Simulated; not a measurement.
# Mg2Cd3O5 (I4/mmm) at 2 levels of theory

One geometry, relaxed with PBE; plane waves with PAW potentials, scalar-relativistic. No spin polarisation. Gaps are the least over mesh and band path; pressure is positive in compression.

```cif
data_structure
_symmetry_space_group_name_H-M 'I4/mmm'
_symmetry_Int_Tables_number 139
_cell_length_a 3.2669
_cell_length_b 3.2669
_cell_length_c 22.9699
_cell_angle_alpha 90.000
_cell_angle_beta 90.000
_cell_angle_gamma 90.000
_cell_volume 245.15
loop_
_atom_site_label
_atom_site_type_symbol
_atom_site_symmetry_multiplicity
_atom_site_Wyckoff_symbol
_atom_site_fract_x
_atom_site_fract_y
_atom_site_fract_z
_atom_site_occupancy
Mg1 Mg 4 e 0.50000 0.50000 0.40233 1
Cd1 Cd 4 e 0.50000 0.50000 0.19877 1
Cd2 Cd 2 b 0.50000 0.50000 0.00000 1
O1 O 4 e 0.50000 0.50000 0.30734 1
O2 O 4 e 0.00000 0.00000 0.40121 1
O3 O 2 a 0.00000 0.00000 0.00000 1
```

| level | cutoff (eV) | k mesh | gap (eV) | pressure (GPa) |
| --- | --- | --- | --- | --- |
| PBE | 420 | 16×16×16 | 0.14 | 0.0 |

Question: What comes out on the same cell with LDA?

Answer:
| level | cutoff (eV) | k mesh | gap (eV) | pressure (GPa) |
| --- | --- | --- | --- | --- |
| LDA | 420 | 16×16×16 | 0.05 | -10.5 |

Another cell of Mg2Cd3O5 relaxed alike, in R-3m, lies 55 meV/atom lower, so this cell isn't the stable form at this level.

The structure comes from a generated guess; another structure or a mixture of phases may lie lower.

Wall-clock times with 10 atoms in the input, where recorded: PBE cell relaxation (2 runs), 1.9 to 2.8 min each; PBE single point, 4.3 min; LDA single point, 5.2 min. They ran on 4 threads of Intel Xeon at 2.5 GHz (Skylake/Cascade Lake). Launch command: `dft run input.yaml --threads 4 --pin off --max-ram 8192MiB --backend cpu --events-out ev --progress --plain --runs-dir out`. Each time covers all that its run computed. The hosts were shared, and the program was a development build.
